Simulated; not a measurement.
ZnO built on the zincblende prototype, relaxed with r2SCAN. The symmetry is F-43m (No. 216, cubic); conventional cell a = 4.553 Å, 11.80 Å³ an atom. Around Zn lie 4 O at 1.97 Å; around O lie 4 Zn at 1.97 Å.

The axes x, y and z are those of this cell:
```xyz
2
Lattice="0.0000 2.2764 2.2764 2.2764 0.0000 2.2764 2.2764 2.2764 0.0000" Properties=species:S:1:pos:R:3 pbc="T T T"
Zn    0.0000    0.0000    0.0000
O     1.1382    1.1382    1.1382
```

Unstrained: The PBE gap is direct at Γ: 0.698 eV. The r2SCAN gap is direct at Γ: 1.129 eV. The HSE06 gap is direct at Γ: 2.406 eV. Meshes: PBE 10×10×10, r2SCAN 10×10×10, HSE06 6×6×6. Strains are changes of length per length. After each strain the atoms were relaxed again with r2SCAN within the symmetry that the strain leaves, so tilts or polar shifts that break it weren't tested; points keep the names that they have in the unstrained zone. No spin polarisation and no zero-point or thermal motion; the cell was built from a prototype and may be hypothetical.

**Question.** Estimate what biaxial +5.93 % in x and y, z held does to the gap.

**Answer.** PBE: the gap goes from 0.698 to 0.450 eV (-0.248 eV); with r2SCAN the top three valence levels at Γ, degenerate before, become 1+2 from the top over 130 meV. r2SCAN: the gap goes from 1.129 to 0.874 eV (-0.255 eV). HSE06: the gap goes from 2.406 to 2.062 eV (-0.344 eV). The r2SCAN energy rises by 71.6 meV an atom.

**Question.** Apply uniaxial +1.84 % along z, other directions held. How far does the gap move, against the unstrained cell?

**Answer.** PBE: the gap goes from 0.698 to 0.657 eV (-0.041 eV); with r2SCAN the top three valence levels at Γ, degenerate before, become 2+1 from the top over 51 meV. r2SCAN: the gap goes from 1.129 to 1.087 eV (-0.042 eV). HSE06: the gap goes from 2.406 to 2.350 eV (-0.056 eV). The r2SCAN energy rises by 2.2 meV an atom.

**Question.** One strain changed the r2SCAN stress by xx -3.34, yy -3.34, zz +0.02 GPa (compression positive) and the gap by -0.150 eV (PBE), -0.142 eV (r2SCAN), -0.157 eV (HSE06). Which kind of strain was it, and roughly how large?

**Answer.** Epitaxial +3.95 % in the xy plane, free normal strain -6.55 %. The pattern of the stress gives the kind; the size needs the stiffness, so it is an estimate.

The meshes of the hybrids are coarse, so their gaps aren't converged to the digits shown.

The splittings at Γ are without spin-orbit coupling, which regroups them where it is of like size or larger.

Wall times with 2 atoms in the input: PBE single point (4 runs), 0.89 to 1.2 s each; r2SCAN single point (4 runs), 2.1 to 2.8 s each; HSE06 single point (4 runs), 13 to 26 s each. They ran on 2 to 4 threads of Arm Neoverse V1 (where recorded). Launch command of the longest: `dft run input.yaml --threads 2 --pin off --max-ram 2211MiB --backend cpu --events-out ev --progress --plain --runs-dir out`. The times give a sense of scale, and aren't a controlled comparison. Some hosts were shared, and the program was a development build.
